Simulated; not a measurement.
Level of theory: DFT PBE, scalar-relativistic, plane waves, PAW. Settings: cutoff 420 eV, Γ-centred meshes spaced at most about 0.3 Å⁻¹, and about 0.25 Å⁻¹ or finer for metals (2π included), Gaussian smearing. No spin polarisation.

These are static total energies at zero pressure.

Two forms of Si₂Ru₂N were relaxed alike.

A.

```yaml
crystal:
  lattice:
    - [4.14647, 0.00000, 0.00000]
    - [-2.07323, 3.59094, 0.00000]
    - [0.00000, 0.00000, 4.98579]
  atoms:
    - { symbol: Si, position: [0.33333, 0.66667, 0.00000] }
    - { symbol: Si, position: [0.66667, 0.33333, 0.00000] }
    - { symbol: Ru, position: [0.33333, 0.66667, 0.50000] }
    - { symbol: Ru, position: [0.66667, 0.33333, 0.50000] }
    - { symbol: N, position: [0.00000, 0.00000, 0.00000] }
```

B.

```yaml
crystal:
  lattice:
    - [3.34834, 0.00000, 0.00000]
    - [0.00000, 3.34834, 0.00000]
    - [0.00000, 0.00000, 6.20640]
  atoms:
    - { symbol: Si, position: [0.00000, 0.00000, 0.28915] }
    - { symbol: Si, position: [0.00000, 0.00000, 0.71085] }
    - { symbol: Ru, position: [0.50000, 0.50000, 0.20978] }
    - { symbol: Ru, position: [0.50000, 0.50000, 0.79022] }
    - { symbol: N, position: [0.00000, 0.00000, 0.00000] }
```

**Question.** Which form is favoured at zero pressure, and by what margin per atom?

**Answer.** B is lower, by 0.63 eV/atom. A has space group P6/mmm (No. 191), 14.8 Å³/atom and no gap on its mesh; B has space group P4/mmm (No. 123), 13.9 Å³/atom and no gap. Counting Ru or Si atoms around N (for each partner element, those within 1.25 times its shortest distance or 1.15 times the sum of covalent radii, where it is the nearest in units of that sum or under 1.3; a plus sign parts groups by distance over the sum of covalent radii; the shortest distance is added where it exceeds 1.18 times the sum of covalent radii), A has N 6 from 2.4 Å and B has N 2+8. A holds Si–Si nets (shortest 2.39 Å); in B the shortest Si–Si distance is 2.62 Å, near bonding range too. The denser one is the lower, and pressure would at first widen the difference. Even the lower one lies +0.65 eV/atom against the reference forms of the elements (uncorrected), so neither is stable at this level. In A, Si has 3 N at 2.39 Å, 3 Si at 2.39 Å and 2 Ru at 2.49 Å; around Ru lie 3 Ru at 2.39 Å and 2 Si at 2.49 Å; N has 6 Si at 2.39 Å. In B, around Si lie 1 N at 1.79 Å and 4 Ru at 2.42 Å; around Ru lie 4 Si at 2.42 Å, 1 Ru at 2.60 Å and 4 N at 2.70 Å; N is surrounded by 2 Si at 1.79 Å and 8 Ru at 2.70 Å. Both come from invented guesses. The lowest form computed isn't among them: it has space group P-3m1 (No. 164), 11.4 Å³/atom and lies 0.82 eV/atom below the best shown.

Cells relaxed within their symmetry can be saddle points. Some types were kept out of the candidates beforehand, so the set may lack a known form.
